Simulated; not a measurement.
# ScAlN2: a single-point run

Aim: a sound single-point run of ScAlN2. The structure is shown as the input types it. The cell is built on a prototype (ordering on rocksalt) and needn't be the phase found in nature.

Method: density functional or hybrid calculation with the settings of its input, plane waves (as first typed).

4 further runs of the same task are left out: 2 for a known fault of the program, 2 that didn't finish.

## (1) The structure to begin with

Symmetry: R-3m, No. 166, trigonal system. The conventional cell has a = 3.037 Å, b = 3.037 Å, c = 14.746 Å, α = 90.00°, β = 90.00°, γ = 120.00°. Around Sc (site symmetry -3m) lie 6 N at 2.20 Å. Al (site symmetry -3m) is surrounded by 6 N at 2.09 Å. N (site symmetry 3m) has 3 Al at 2.09 Å and 3 Sc at 2.20 Å as nearest neighbours.

Structure file:

```xyz
4
Lattice="1.5185 0.8767 4.9154 -1.5185 0.8767 4.9154 0.0000 -1.7534 4.9154" Properties=species:S:1:pos:R:3 pbc="T T T"
Sc    1.5185    0.8767    4.9154
Al    0.0000    0.0000    7.3731
N     0.0000    0.0000    3.5879
N     0.0000    0.0000   11.1583
```

## (2) The calculation

File input.yaml:

```yaml
crystal:
  lattice:
    - [1.5184655389, 0.8766864876, 4.9153867985]
    - [-1.5184655389, 0.8766864876, 4.9153867985]
    - [0.0, -1.7533729753, 4.9153867985]
  atoms:
    - { symbol: Sc, position: [1.0, 0.0, 0.0] }
    - { symbol: Al, position: [0.5, 0.5, 0.5] }
    - { symbol: "N", position: [0.2433103314, 0.2433103314, 0.2433103314] }
    - { symbol: "N", position: [0.7566896686, 0.7566896686, 0.7566896686] }
kpoints:
  mp_grid: { grid: [6, 6, 6] }
hamiltonian:
  xc: r2scan
scf:
  occupations: { method: fixed }
  n_extra_bands: 5
  mixing: { beta: -0.3 }
  max_iter: 50
output:
  forces: true
  stress: true
  eigenvalues: true
```

Run with:

```bash
$ dft run input.yaml --threads 4 --pin off --max-ram 3686MiB --backend cpu --events-out ev --progress --plain --runs-dir out
```

Q: Will this input give a usable result? If not, why, and what should change?

Nothing was computed: the input was turned down at the start. It says: «invalid value for `scf.mixing.beta`: must be finite and in (0, 1]; got -0.3»

The suspect setting: scf.mixing.beta is -0.3. The number typed is not permitted for that setting.

The cure: delete scf.mixing.beta (the default then holds).
